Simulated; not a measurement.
# Li3PO4 — ¹⁷O NMR of the central transition

Cell: a structure deposited in the COD whose atoms were relaxed with PBE, the cell held.

Space group Pmn2_1 (No. 31); a = 6.1150, b = 5.2394, c = 4.8554 Å.

| site | Wyckoff | site symmetry | x | y | z |
| --- | --- | --- | --- | --- | --- |
| Li1 | 4b | 1 | 0.2471 | 0.3269 | 0.9910 |
| Li5 | 2a | m.. | 0.5000 | 0.8429 | 0.9901 |
| P | 2a | m.. | 0.0000 | 0.8249 | 0.9987 |
| O9 | 4b | 1 | 0.2091 | 0.6855 | 0.8923 |
| O13 | 2a | m.. | 0.0000 | 0.1069 | 0.8965 |
| O15 | 2a | m.. | 0.5000 | 0.1807 | 0.8192 |

One atom of each set is listed.

Method: Kohn–Sham DFT, r2SCAN, plane waves and PAW, scalar-relativistic, 500 eV cutoff, Γ-centred 4×4×5 k-points, Fermi–Dirac smearing 0.02 eV.

¹⁷O has I = 5/2 and Q = -25.58 mb (Pyykkö 2018); at 28.2 T its Larmor frequency is ν₀ = 162.8 MHz. Only the quadrupole interaction is simulated: positions count from each site's isotropic chemical shift, and J coupling is left out, as are shift anisotropy and dipolar coupling, which fast spinning averages.

Problem. Give C_Q, η, the quadrupolar product P_Q = |C_Q|(1 + η²/3)^½, the second-order isotropic shift and the breadth of the pattern (fast magic-angle spinning) for each O site.

Solution. 

| site | first shell | C_Q (MHz) | η | P_Q (MHz) | δ_QIS (ppm) | breadth (kHz) |
| --- | --- | --- | --- | --- | --- | --- |
| O9 | 1 P at 1.56 Å, 3 Li at 1.95–2.02 Å; also 1 Li at 2.92 Å | -5.60 | 0.02 | 5.61 | -7.11 | 2.50 |
| O13 | 1 P at 1.56 Å, 3 Li at 1.96–1.99 Å; also 1 Li at 2.89 Å | -5.64 | 0.12 | 5.65 | -7.24 | 2.61 |
| O15 | 1 P at 1.56 Å, 3 Li at 1.92–1.96 Å | -5.61 | 0.09 | 5.61 | -7.13 | 2.56 |

δ_QIS = −(ν_Q²/30ν₀²)[I(I+1) − 3/4](1 + η²/3) × 10⁶ ppm with ν_Q = 3|C_Q|/[2I(2I−1)]; it falls as 1/B₀² in ppm, and the breadth as 1/B₀ in kHz.

At O9, O13 and O15 V_zz points along its shortest bond, to P (within 2°) in each case.

The largest force is 0.6 eV/Å, so the atoms aren't at the calculated equilibrium and relaxing them would move these values.

The run behind this (16 atoms in its input) took 73 s of wall time on one thread of Arm Neoverse V1. Command: `dft run input.yaml --threads 1 --pin off --max-ram 2560MiB --backend cpu --events-out ev --progress --plain --runs-dir out`. The host was shared, and the program was a development build.
